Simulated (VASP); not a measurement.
# C3OH6 in VASP: settings compared

Aim: see how the results for C3OH6 move with the level of theory and the settings. Levels: PBE+D3(BJ), PBE. Tasks: relaxation of the atoms, single point.

Program: VASP 6.6.1. These are calculated values, not measurements. Logs are shortened: lines on timing, memory, paths and dates and some standing lists are left out, and cuts for length are marked.

**1. The structure**

The cell holds a molecule in a box, 10 atoms: a = 14.540 Å, b = 15.040 Å, c = 15.540 Å, α = 90.00°, β = 90.00°, γ = 90.00°.

**2. Relaxation of the atoms, PBE+D3(BJ)**

The input, INCAR:

```
SYSTEM = H6C3O
ALGO     = Normal         ! electronic algorithm
EDIFF    = 1E-6           ! SCF threshold, eV
EDIFFG   = -0.03          ! ionic threshold
ENCUT    = 400            ! plane-wave cutoff, eV
GGA      = PE             ! functional
IBRION   = 2              ! ionic algorithm
ISIF     = 2              ! what is computed and relaxed
ISMEAR   = 0              ! smearing method
ISYM     = 0            
IVDW     = 12             ! dispersion correction
LASPH    = .True.         ! aspherical terms in the spheres
LCHARG   = .False.        ! write CHGCAR
LREAL    = .False.        ! projectors in reciprocal space
LWAVE    = .False.        ! write WAVECAR
NELM     = 80             ! most SCF steps
NSW      = 120            ! ionic steps
PREC     = Accurate       ! precision mode
SIGMA    = 0.01           ! smearing width, eV
```

The input, KPOINTS:

```
k-points
0
Gamma
  1 1 1
  0 0 0
```

The input, POSCAR:

```
H6C3O
1.0
   14.5400302121      0.0000000000      0.0000000000
    0.0000000000     15.0400302121      0.0000000000
    0.0000000000      0.0000000000     15.5400302121
C O H
3 1 6
Selective dynamics
Direct
    0.5207390533      0.5036083181      0.5799292641  F F F
    0.5261284504      0.5370820145      0.4885236754  T T T
    0.4666375789      0.4867342115      0.4256175558  T T T
    0.5738790073      0.5987411945      0.4675498091  T T T
    0.5417377534      0.4342410440      0.5824046147  T T T
    0.5651474662      0.5428687656      0.6213834342  T T T
    0.4502287817      0.5078724569      0.6029449409  T T T
    0.3949866283      0.4906757564      0.4453697603  T T T
    0.4740391284      0.5144163934      0.3614077355  T T T
    0.4864761521      0.4170044592      0.4248692101  T T T
```

Potentials or basis: VASP PAW PBE potentials, release 64 (C, O, H).

On the command line:

```console
cat potpaw_PBE.64/C/POTCAR potpaw_PBE.64/O/POTCAR potpaw_PBE.64/H/POTCAR > POTCAR
mpirun -np 4 vasp_gam > vasp.out
```

OUTCAR:

```text
SYSTEM = H6C3O
   EDIFF = 1E-6
   EDIFFG = -0.03
   ENCUT = 400
   GGA = PE
   IBRION = 2
   ISIF = 2
   ISMEAR = 0
   ISYM = 0
   IVDW = 12
   LASPH = .True.
   LREAL = .False.
   NELM = 80
   NSW = 120
   PREC = Accurate
 IVDW          = 12

 ion  position               nearest neighbor table
   1  0.521  0.504  0.580-   6 1.09   7 1.09   5 1.09   2 1.51
   2  0.526  0.537  0.489-   4 1.20   3 1.51   1 1.51
   3  0.467  0.487  0.426-   9 1.09   8 1.09  10 1.09   2 1.51
   4  0.574  0.599  0.468-   2 1.20
   5  0.542  0.434  0.582-   1 1.09
   6  0.565  0.543  0.621-   1 1.09
   7  0.450  0.508  0.603-   1 1.09
   8  0.395  0.491  0.445-   3 1.09
   9  0.474  0.514  0.361-   3 1.09
  10  0.486  0.417  0.425-   3 1.09

IMPORTANT INFORMATION: All symmetrisations will be switched off!
NOSYMM: (Re-)initialisation of all symmetry stuff for point group C_1.

----------------------------------------------------------------------------------------

                                     Primitive cell

  volume of cell :    3398.3326

  direct lattice vectors                    reciprocal lattice vectors
    14.540030212  0.000000000  0.000000000     0.068775648  0.000000000  0.000000000
     0.000000000 15.040030212  0.000000000     0.000000000  0.066489228  0.000000000
     0.000000000  0.000000000 15.540030212     0.000000000  0.000000000  0.064349939

  length of vectors
    14.540030212 15.040030212 15.540030212     0.068775648  0.066489228  0.064349939

  position of ions in fractional coordinates (direct lattice)
     0.520739053  0.503608318  0.579929264
     0.526128450  0.537082015  0.488523675
     0.466637579  0.486734211  0.425617556
     0.573879007  0.598741195  0.467549809
     0.541737753  0.434241044  0.582404615
     0.565147466  0.542868766  0.621383434
     0.450228782  0.507872457  0.602944941
     0.394986628  0.490675756  0.445369760
     0.474039128  0.514416393  0.361407736
     0.486476152  0.417004459  0.424869210

  ion indices of the primitive-cell ions
   primitive index   ion index
                 1           1
                 2           2
                 3           3
                 4           4
                 5           5
                 6           6
                 7           7
                 8           8
                 9           9
                10          10

----------------------------------------------------------------------------------------

 KPOINTS: k-points

Automatic generation of k-mesh.
 Grid dimensions read from file:
 generate k-points for:    1    1    1

 Generating k-lattice:

  Cartesian coordinates                     Fractional coordinates (reciprocal lattice)
     0.068775648  0.000000000  0.000000000     1.000000000  0.000000000  0.000000000
     0.000000000  0.066489228  0.000000000     0.000000000  1.000000000  0.000000000
     0.000000000  0.000000000  0.064349939     0.000000000  0.000000000  1.000000000

  Length of vectors
     0.068775648  0.066489228  0.064349939

  Shift w.r.t. Gamma in fractional coordinates (k-lattice)
     0.000000000  0.000000000  0.000000000

 Subroutine IBZKPT returns following result:
 ===========================================

 Found      1 irreducible k-points:

 Following reciprocal coordinates:
            Coordinates               Weight
  0.000000  0.000000  0.000000      1.000000
   k-points           NKPTS =      1   k-points in BZ     NKDIM =      1   number of bands    NBANDS=     20
   number of dos      NEDOS =    301   number of ions     NIONS =     10
   total plane-waves  NPLWV = ******
   dimension x,y,z NGX =    96 NGY =   98 NGZ =  108
   dimension x,y,z NGXF=   192 NGYF=  196 NGZF=  216
   ions per type =               3   1   6
   NGX,Y,Z   is equivalent  to a cutoff of  10.98, 10.83, 11.55 a.u.
   NGXF,Y,Z  is equivalent  to a cutoff of  21.95, 21.66, 23.11 a.u.
 SYSTEM =  H6C3O
   PREC   = accura    normal or accurate (medium, high low for compatibility)
   ISTART =      0    job   : 0-new  1-cont  2-samecut
   ICHARG =      2    charge: 1-file 2-atom 10-const
   ISPIN  =      1    spin polarized calculation?
   LNONCOLLINEAR =      F non collinear calculations
   LSORBIT =      F    spin-orbit coupling
   LASPH  =      T    aspherical Exc in radial PAW
   ENCUT  =  400.0 eV  29.40 Ry    5.42 a.u.  23.71 24.53 25.34*2*pi/ulx,y,z
   NELM   =     80;   NELMIN=  2; NELMDL= -5     # of ELM steps
   EDIFF  = 0.1E-05   stopping-criterion for ELM
   LREAL  =      F    real-space projection
   EDIFFG = -.3E-01   stopping-criterion for IOM
   NSW    =    120    number of steps for IOM
   IBRION =      2    ionic relax: 0-MD 1-quasi-New 2-CG
   NFREE  =      1    steps in history (QN), initial steepest desc. (CG)
   ISIF   =      2    stress and relaxation
   ISYM   =      0    0-nonsym 1-usesym 2-fastsym
   POTIM  = 0.5000    time-step for ionic-motion
   TEBEG  =    0.0;   TEEND  =   0.0 temperature during run
   PSTRESS=    0.0 pullay stress
   NELECT =      24.0000    total number of electrons
   NUPDOWN=      -1.0000    fix difference up-down
   EMIN   =  10.00;   EMAX   =-10.00  energy-range for DOS
   EFERMI =   0.00;   METHOD = LEGACY
   ISMEAR =     0;   SIGMA  =   0.01  broadening in eV -4-tet -1-fermi 0-gaus
   EFERMI_NEDOS =   21; number of points for ismear=-14 and -15
   IALGO  =     38    algorithm
   IMIX   =      4    mixing-type and parameters
     AMIX     =   0.40;   BMIX     =  1.00
     AMIX_MAG =   1.60;   BMIX_MAG =  1.00
  volume/ion in A,a.u.               =     339.83      2293.31
  Fermi-wavevector in a.u.,A,eV,Ry     =   0.314092  0.593547  1.342265  0.098654
  Thomas-Fermi vector in A             =   1.195039
   LORBIT       =      0    0 simple, 1 ext, 2 COOP (PROOUT), +10 PAW based schemes
   GGA     = PE    functional components
   LHFCALC =     F    Hartree Fock is set to
   AEXX    =    0.0000 exact exchange contribution
   IVDW    =    12    specifies the selected vdW correction
   LEPSILON=     F    determine dielectric tensor
   LRPA    =     F    only Hartree local field effects (RPA)
 conjugate gradient relaxation of ions
 non-spin polarized calculation
 Gauss-broadening in eV      SIGMA  =   0.01
  energy-cutoff  :      400.00
  volume of cell :     3398.33
 maximum number of plane-waves:     30867
 NGX is ok and might be reduce to    96
   NGX = 47   NGY = 49   NGZ = 51

--------------------------------------- Ionic step        1  -------------------------------------------

 number of electron      24.0000000 magnetization

 Free energy of the ion-electron system (eV)
  ---------------------------------------------------
  ext. energy  EPLUGINS =         0.00000000
  ---------------------------------------------------
  free energy    TOTEN  =       -55.93851215 eV

  energy without entropy =      -55.93851215  energy(sigma->0) =      -55.93851215

------------------------ aborting loop because EDIFF is reached ----------------------------------------

 Edisp (eV)   -0.16283

 E8    (eV) :    -0.0456

  FORCE on cell =-STRESS in cart. coord.  units (eV):
  Direction    XX          YY          ZZ          XY          YZ          ZX
  --------------------------------------------------------------------------------------
  -------------------------------------------------------------------------------------
  Total       0.44750     1.01778    -0.02400     1.02827    -0.46491    -0.31219
  in kB       0.21098     0.47984    -0.01131     0.48479    -0.21919    -0.14719
  external pressure =        0.23 kB  Pullay stress =        0.00 kB
[... 121 lines left out ...]
  FREE ENERGIE OF THE ION-ELECTRON SYSTEM (eV)
  ---------------------------------------------------
  free  energy   TOTEN  =       -56.1261638778 eV

  energy  without entropy=      -56.1261638778  energy(sigma->0) =      -56.12616388

[... ionic steps 4 to 36 ...]

--------------------------------------- Ionic step       37  -------------------------------------------

 number of electron      23.9999997 magnetization

------------------------ aborting loop because EDIFF is reached ----------------------------------------

 Edisp (eV)   -0.16146

 E8    (eV) :    -0.0452
[... 85 lines left out ...]
  energy  without entropy=      -56.1436151035  energy(sigma->0) =      -56.14361510

--------------------------------------- Ionic step       39  -------------------------------------------

 number of electron      23.9999997 magnetization

 Free energy of the ion-electron system (eV)
  ---------------------------------------------------
  ext. energy  EPLUGINS =         0.00000000
  ---------------------------------------------------
  free energy    TOTEN  =       -55.98218744 eV

  energy without entropy =      -55.98218744  energy(sigma->0) =      -55.98218744

 E-fermi :  -5.4811     XC(G=0):  -0.4249

 val. band max:       -5.5703186465   @ k =   0.0000   0.0000   0.0000
 cond. band min:      -1.6424192991   @ k =   0.0000   0.0000   0.0000
 fundamental gap:      3.9278993474
 Fermi energy:        -5.4810651899

 k-point     1 :       0.0000    0.0000    0.0000
  band No.  band energies     occupation
      1     -25.8559      2.00000
      2     -19.0381      2.00000
      3     -17.4841      2.00000
      4     -12.9801      2.00000
      5     -11.2570      2.00000
      6     -11.1377      2.00000
[... 12 lines left out ...]
     19       0.5351      0.00000
     20       0.6537      0.00000
[... 39 lines left out ...]
  FREE ENERGIE OF THE ION-ELECTRON SYSTEM (eV)
  ---------------------------------------------------
  free  energy   TOTEN  =       -56.1436464514 eV

  energy  without entropy=      -56.1436464514  energy(sigma->0) =      -56.14364645

 reached required accuracy - stopping structural energy minimisation
```

Wall time 5.9 min (4 MPI ranks of AMD EPYC 9R45 (Zen 5), shared host); peak memory 0.63 GiB.

Results:

```yaml
Free_energy: -56.1436 eV
Energy_gained_by_relaxing: 4.2 meV/atom
Ionic_steps: 39
Gap_between_the_frontier_levels: 3.93 eV
Dispersion_energy_per_atom: -0.016 eV
```

Step by step:
| step | energy change (eV) | largest force (eV/Å) | pressure (GPa) |
| --- | --- | --- | --- |
| 1 | 0.0000 | 1.7517 | 0.02 |
| 2 | 0.5400 | 7.3803 | -0.18 |
| 3 | -0.0248 | 0.4344 | -0.02 |
| 4 | -0.0249 | 0.3689 | -0.02 |
| 5 | -0.0328 | 0.4353 | -0.06 |
| 6 | -0.0350 | 0.2969 | -0.05 |
| 7 | -0.0365 | 0.3229 | -0.06 |
| 8 | -0.0369 | 0.2923 | -0.06 |
| 9 | -0.0382 | 0.2038 | -0.06 |
| 10 | -0.0382 | 0.1938 | -0.06 |
| 11 | -0.0388 | 0.1428 | -0.06 |
| 12 | -0.0388 | 0.1578 | -0.06 |
| 13 | -0.0394 | 0.1144 | -0.06 |
| 14 | -0.0395 | 0.0984 | -0.06 |
| 15 | -0.0399 | 0.1050 | -0.06 |
| 16 | -0.0401 | 0.1241 | -0.06 |
| 17 | -0.0404 | 0.1182 | -0.06 |
| 18 | -0.0406 | 0.1138 | -0.06 |
| 19 | -0.0406 | 0.1394 | -0.06 |
| 20 | -0.0407 | 0.1121 | -0.06 |
| 21 | -0.0408 | 0.1099 | -0.06 |
| 22 | -0.0409 | 0.1131 | -0.06 |
| 23 | -0.0411 | 0.1040 | -0.07 |
| 24 | -0.0415 | 0.0896 | -0.07 |
| 25 | -0.0416 | 0.0629 | -0.07 |
| 26 | -0.0417 | 0.0721 | -0.07 |
| 27 | -0.0417 | 0.0641 | -0.07 |
| 28 | -0.0419 | 0.0678 | -0.06 |
| 29 | -0.0418 | 0.1631 | -0.06 |
| 30 | -0.0419 | 0.1060 | -0.06 |
| 31 | -0.0420 | 0.0935 | -0.06 |
| 32 | -0.0420 | 0.0559 | -0.06 |
| 33 | -0.0421 | 0.0487 | -0.06 |
| 34 | -0.0421 | 0.0530 | -0.07 |
| 35 | -0.0422 | 0.0490 | -0.07 |
| 36 | -0.0422 | 0.0366 | -0.07 |
| 37 | -0.0422 | 0.0748 | -0.07 |
| 38 | -0.0423 | 0.0404 | -0.07 |
| 39 | -0.0423 | 0.0222 | -0.07 |

Final structure:
```xyz
10
Lattice="14.5400 0.0000 0.0000 0.0000 15.0400 0.0000 0.0000 0.0000 15.5400" Properties=species:S:1:pos:R:3 pbc="T T T"
C     7.5716    7.5743    9.0121
C     7.6349    8.0627    7.5808
C     6.7772    7.3212    6.5782
O     8.3424    9.0080    7.2513
H     7.8695    6.5149    9.0623
H     8.2251    8.1749    9.6544
H     6.5352    7.6255    9.3819
H     5.7184    7.3653    6.8789
H     6.8980    7.7540    5.5783
H     7.0518    6.2546    6.5594
```

Levels at points of the mesh, in eV from the valence-band top:
| k point | band 10 | band 11 | band 12 | band 13 | band 14 | band 15 |
| --- | --- | --- | --- | --- | --- | --- |
| (0.00, 0.00, 0.00) | -3.54 | -2.89 | 0.00 | 3.93 | 4.93 | 5.74 |

Caveat: the cutoff is under 1.25 times the usual one of these potentials, so pressure, stress and relaxed cells hold a basis-set (Pulay) error; the standard files for N, O and F lose accuracy on very short bonds. Expect the measured gap to be larger: semilocal functionals such as PBE lack the derivative discontinuity.

**3. Single point, PBE**

The input, INCAR:

```
ALGO = Normal ; EDIFF = 1E-6
ENCUT = 400 ; GGA = PE
ISIF = 2 ; ISMEAR = 0
ISYM = 0 ; LASPH = T
LCHARG = F ; LREAL = F
LWAVE = F ; NELM = 80
PREC = Accurate ; SIGMA = 0.01
```

The input, KPOINTS:

```
k-points
0
Gamma
  1 1 1
```

The input, POSCAR:

```
H6C3O                                   
1.0
   14.5400302121      0.0000000000      0.0000000000
    0.0000000000     15.0400302121      0.0000000000
    0.0000000000      0.0000000000     15.5400302121
  C               O               H             
     3     1     6
Selective dynamics
Direct
     0.5207390532999980    0.5036083180999995    0.5799292641000022   F   F   F
     0.5250961847643876    0.5360809906467936    0.4878240960142607   T   T   T
     0.4661044188896558    0.4867785329015653    0.4233047524707906   T   T   T
     0.5737511905390182    0.5989321543333479    0.4666183344468344   T   T   T
     0.5412308802325381    0.4331739424525299    0.5831609464980246   T   T   T
     0.5656876740000394    0.5435436301322499    0.6212570461231652   T   T   T
     0.4494598110892772    0.5070140494368180    0.6037235202604840   T   T   T
     0.3932881703048973    0.4897134303694075    0.4426592206581373   T   T   T
     0.4744129106074506    0.5155602749362244    0.3589606414389351   T   T   T
     0.4849928571597731    0.4158615729103861    0.4220957073149085   T   T   T
```

Potentials or basis: VASP PAW PBE potentials, release 64 (C, O, H).

On the command line:

```console
cat potpaw_PBE.64/C/POTCAR potpaw_PBE.64/O/POTCAR potpaw_PBE.64/H/POTCAR > POTCAR
mpirun -np 4 vasp_gam > vasp.out
```

Run time: 28 s. Hardware: 4 MPI ranks of AMD EPYC 9R45 (Zen 5), shared host; peak memory 0.6 GiB.

It converged, with:

| Quantity | Value |
| --- | --- |
| Free energy | -55.9822 eV |
| Largest force | 0.024 eV/Å |
| Gap between the frontier levels | 3.93 eV |

Forces in eV/Å, atoms in the order of the input:
```
C   -0.010 -0.009 -0.004
C    0.006  0.005  0.009
C    0.001  0.008 -0.022
O    0.014  0.018 -0.007
H    0.000 -0.007  0.018
H    0.005  0.009 -0.010
H   -0.002 -0.006  0.018
H   -0.011 -0.002 -0.008
H   -0.002 -0.007  0.015
H   -0.002 -0.009 -0.010
```

Levels at points of the mesh, in eV from the valence-band top:
```tsv
k point	band 9	band 10	band 11	band 12	band 13	band 14	band 15	band 16
(0.00, 0.00, 0.00)	-3.85	-3.54	-2.89	0.00	3.93	4.93	5.73	5.80
```

Caveat: the cutoff is under 1.25 times the usual one of these potentials, so pressure, stress and relaxed cells hold a basis-set (Pulay) error; the standard files for N, O and F lose accuracy on very short bonds.
